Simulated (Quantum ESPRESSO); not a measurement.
Something may be wrong with this Quantum ESPRESSO 7.5 calculation of EuSe.

The input pw.in:

```
&CONTROL
  calculation = 'scf'
  prefix = 'pwscf'
  outdir = './tmp'
  pseudo_dir = './pseudo'
  tprnfor = .true.
  disk_io = 'nowf'
/
&SYSTEM
  ibrav = 0
  nat = 4
  ntyp = 4
  ecutwfc = 55
  ecutrho = 440
  nbnd = 35
  input_dft = 'pz'
  occupations = 'smearing'
  smearing = 'gaussian'
  degauss = 0.00367493
  nspin = 2
  starting_magnetization(1) = 0.4118
  starting_magnetization(2) = 0
  starting_magnetization(3) = -0.4118
  starting_magnetization(4) = -0
  nosym = .true.
/
&ELECTRONS
  conv_thr = 1d-06
  electron_maxstep = 75
  mixing_beta = 2
  mixing_ndim = 1
/
ATOMIC_SPECIES
Eu1  151.9640 Eu.paw.z_17.atompaw.wentzcovitch.v1.2.upf
Se1   78.9710 Se_pbe_v1.uspp.F.UPF
Eu2  151.9640 Eu.paw.z_17.atompaw.wentzcovitch.v1.2.upf
Se2   78.9710 Se_pbe_v1.uspp.F.UPF
CELL_PARAMETERS angstrom
   6.8834235800    3.4417117900    3.4417117900
   3.4417117900    6.8834235800    3.4417117900
   3.4417117900    3.4417117900    6.8834235800
ATOMIC_POSITIONS crystal
Eu1    0.0000000000    0.0000000000    0.0000000000
Se1    0.1250000000    0.1250000000    0.1250000000
Eu2    0.5000000000    0.5000000000    0.5000000000
Se2    0.6250000000    0.6250000000    0.6250000000
K_POINTS automatic
2 2 2 0 0 0
HUBBARD {ortho-atomic}
U Eu1-4f 3.0
U Eu2-4f 3.0
```

Potentials or basis: SSSP 1.3 efficiency PBE.

Command:

```sh
$ OMP_NUM_THREADS=1 pw.x -in pw.in > pw.out
```

pw.out:

```text
This program is part of the open-source Quantum ESPRESSO suite
     for quantum simulation of materials; please cite
         "P. Giannozzi et al., J. Phys.:Condens. Matter 21 395502 (2009);
         "P. Giannozzi et al., J. Phys.:Condens. Matter 29 465901 (2017);
         "P. Giannozzi et al., J. Chem. Phys. 152 154105 (2020);
     in publications or presentations arising from this work. More details at

     file Eu.paw.z_17.atompaw.wentzcovitch.v1.2.upf: wavefunction(s)  6S 0P 5D 0D 4F 0F renormalized
     file Eu.paw.z_17.atompaw.wentzcovitch.v1.2.upf: wavefunction(s)  6S 0P 5D 0D 4F 0F renormalized

     IMPORTANT: XC functional enforced from input :
     Exchange-correlation= PZ
                           (   1   1   0   0   0   0   0)
     Any further DFT definition will be discarded
     Please, verify this is what you really want

     G-vector sticks info
[... 262 lines left out ...]
       0.421  0.008 -0.445  0.338  0.374 -0.608  0.021
     occupation matrix ns (before diag.):
       0.997  0.000 -0.000  0.000 -0.000  0.000 -0.000
       0.000  0.973  0.000 -0.000 -0.000 -0.018 -0.000
[... 51 lines left out ...]
       0.546  0.412  0.396  0.332  0.254 -0.447 -0.027
      -0.492  0.064  0.616  0.392  0.213  0.417 -0.027
       0.366 -0.850  0.379  0.001  0.001  0.001 -0.001
       0.000 -0.000  0.000  0.072  0.004 -0.004  0.997
       0.424  0.319  0.306 -0.430 -0.330  0.575  0.035
       0.382 -0.046 -0.476  0.507  0.279  0.539 -0.036
     occupation matrix ns (before diag.):
       0.997 -0.000  0.000 -0.000 -0.000  0.000 -0.000
      -0.000  0.973 -0.000 -0.000 -0.000 -0.018 -0.000
       0.000 -0.000  0.973  0.000 -0.000  0.000  0.018
      -0.000 -0.000  0.000  0.959 -0.000 -0.000  0.000
      -0.000 -0.000 -0.000 -0.000  0.998  0.000 -0.000
       0.000 -0.018  0.000 -0.000  0.000  0.983 -0.000
      -0.000 -0.000  0.018  0.000 -0.000 -0.000  0.983

     Number of occupied Hubbard levels =   13.8064

     negative rho (up, down):  2.690E-01 2.654E-01

     total energy              =   -1342.45690774 Ry
     estimated scf accuracy    <       1.22616947 Ry

     total magnetization       =    -0.00 Bohr mag/cell
     absolute magnetization    =    14.45 Bohr mag/cell

     iteration #  2     ecut=    55.00 Ry     beta= 2.00
     Davidson diagonalization with overlap
     ethr =  2.67E-03,  avg # of iterations =  9.2

     negative rho (up, down):  2.659E-04 1.042E-04

     total energy              =   -1331.24781290 Ry
     estimated scf accuracy    <      88.97467655 Ry

     total magnetization       =    -0.11 Bohr mag/cell
     absolute magnetization    =     1.24 Bohr mag/cell
[... 8 lines left out ...]
     total magnetization       =    -0.00 Bohr mag/cell
     absolute magnetization    =    14.03 Bohr mag/cell

     iteration #  4     ecut=    55.00 Ry     beta= 2.00
     Davidson diagonalization with overlap
```

Question: Diagnose the run.

Answer: The run was cut off at its time limit. The input holds a flaw that was put in on purpose: mixing far too strong (mixing_beta = 2; mixing_ndim = 1).

Run time: the LDA+U single point behind this (4 atoms in its input) was stopped at its time limit after 3.3 min of wall time on one thread of Arm Neoverse V1. The host was shared with other jobs.
